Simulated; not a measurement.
All numbers below come from DFT PBE, scalar-relativistic, plane waves, PAW. All cells share a 420 eV cutoff and Γ-centred k meshes spaced about 0.3 Å⁻¹ or finer (0.25 for metals, 2π included). No spin polarisation.

Temperature and zero-point effects are left out.

Compare these two cells of Ti3Te3Mo2, each relaxed at this level.

A.

```xyz
8
Lattice="4.5938 0.0000 0.0000 0.0000 4.7000 0.0000 0.0000 0.0000 6.8190" Properties=species:S:1:pos:R:3 pbc="T T T"
Ti    2.2969    2.3500    5.0017
Ti    2.2969    2.3500    1.8172
Ti    2.2969    0.0000    0.0000
Te    2.2969    0.0000    3.4095
Te    0.0000    2.3500    0.0000
Te    0.0000    2.3500    3.4095
Mo    0.0000    0.0000    5.1828
Mo    0.0000    0.0000    1.6361
```

B.

```xyz
8
Lattice="3.6268 2.0939 3.3203 -3.6268 2.0939 3.3203 0.0000 -4.1878 3.3203" Properties=species:S:1:pos:R:3 pbc="T T T"
Ti    0.9094   -2.6128    3.3203
Ti    1.8080    2.0939    3.3203
Ti   -2.7174    0.5188    3.3203
Te   -1.0326   -1.7886    4.9805
Te    2.0653    0.0000    4.9805
Te   -1.0326    1.7886    4.9805
Mo    0.0000    0.0000    7.2357
Mo    0.0000    0.0000    2.7253
```

Task: Which would you expect to be lower, and how large is the difference?

Result: B is lower, by 24 meV/atom. A has space group Pmmm (No. 47), 18.4 Å³/atom and no gap on its mesh; B has space group R32 (No. 155), 18.9 Å³/atom and no gap. Counting Te atoms around Mo and Ti (those within 1.25 times the shortest such distance or 1.15 times the sum of covalent radii, 1.27 where that leaves under three; a plus sign parts nearer from farther groups), A has Ti 6, Mo 6 and B has Ti 2+2+2, Mo 6. Both come from trial cells of a structure search, whose lowest cell (P-62m, 20.9 Å³/atom) lies 85 meV/atom below the lower of the two.

For metals, differences of a few meV/atom aren't resolved. These runs have no spin–orbit coupling, which can matter for Te. Trial moments fell under 0.15 μB along the way in Pmmm and R32; another start might hold them. Cells relaxed within their symmetry can be saddle points. Some candidate types were left out of the draw beforehand, so a known form may be missing.

Wall-clock times with 8 atoms in the input, where recorded: PBE single point (2 runs), 26 to 82 s each; PBE cell relaxation (3 runs), 3.2 to 5.9 min each. They ran on one thread of Intel Xeon Platinum 8259CL (Skylake/Cascade Lake). Launch command: `dft run input.yaml --threads 1 --pin off --max-ram 2560MiB --backend cpu --events-out ev --progress --plain --runs-dir out`. The times give a sense of scale, and aren't a controlled comparison. The hosts were shared, so the times are rough. The program was a development build.
